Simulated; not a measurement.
# Static calculation, HfGa2

System: HfGa₂ (parent space group No. 141, strained and rattled), 12 atoms in the cell.

Input (lattice in Å, positions in fractions of it)
```yaml
crystal:
  lattice:
    - [-0.004835, -3.973685, 0.041527]
    - [3.905065, 0.004835, -0.031539]
    - [-2.049325, 1.853797, 12.363778]
  atoms:
    - { symbol: Hf, position: [0.164854, 0.607147, 0.70053] }
    - { symbol: Hf, position: [0.418371, 0.346551, 0.200025] }
    - { symbol: Hf, position: [0.249947, 0.199537, 0.896968] }
    - { symbol: Hf, position: [0.993997, 0.482725, 0.40111] }
    - { symbol: Ga, position: [0.301752, 0.768107, 0.052025] }
    - { symbol: Ga, position: [0.572442, 0.515104, 0.556706] }
    - { symbol: Ga, position: [0.057519, 0.024845, 0.547398] }
    - { symbol: Ga, position: [0.823612, 0.298365, 0.044551] }
    - { symbol: Ga, position: [0.478586, 0.95265, 0.368433] }
    - { symbol: Ga, position: [0.728414, 0.659991, 0.871856] }
    - { symbol: Ga, position: [0.888107, 0.867604, 0.222246] }
    - { symbol: Ga, position: [0.689949, 0.1435, 0.722992] }
kpoints:
  mp_grid: { grid: [3, 3, 1] }
hamiltonian:
  xc: pbe
  pseudopotentials: { kind: paw, source: dft }
scf:
  occupations: { method: fermi_dirac, width: 0.15 }
output:
  forces: true
  stress: true
```

Theory: PBE, plane waves, PAW datasets (earlier set, tuned by hand).

What the run gave

```yaml
Plane-wave_cutoff_used: 1020 eV
Pressure: 14.77 GPa
Largest_force: 1.648 eV/Å on Hf4
Smearing_term_TS: 23.1 meV/atom
Valence_electrons: 272
Irreducible_k-points: 5
```

```csv
atom,Fx (eV/Å),Fy (eV/Å),Fz (eV/Å)
Hf1,0.656,0.451,0.378
Hf2,0.580,1.433,-0.067
Hf3,-0.886,-0.124,0.017
Hf4,-1.534,-0.198,-0.571
Ga5,0.552,-0.352,-0.378
Ga6,0.375,-0.401,-0.922
Ga7,0.781,-0.151,0.349
Ga8,-0.610,0.067,0.390
Ga9,0.105,0.170,0.450
Ga10,1.386,-0.296,0.227
Ga11,-0.044,-1.190,0.116
Ga12,-1.362,0.590,0.011
```

Stress tensor in GPa, compression positive:
```
16.75 -0.49  1.64
-0.49 14.09  3.33
 1.64  3.33 13.46
```

The stress includes the program's correction for the finite plane-wave basis.

The k-mesh is coarse, so these values belong to this mesh and can lie far from the converged ones.
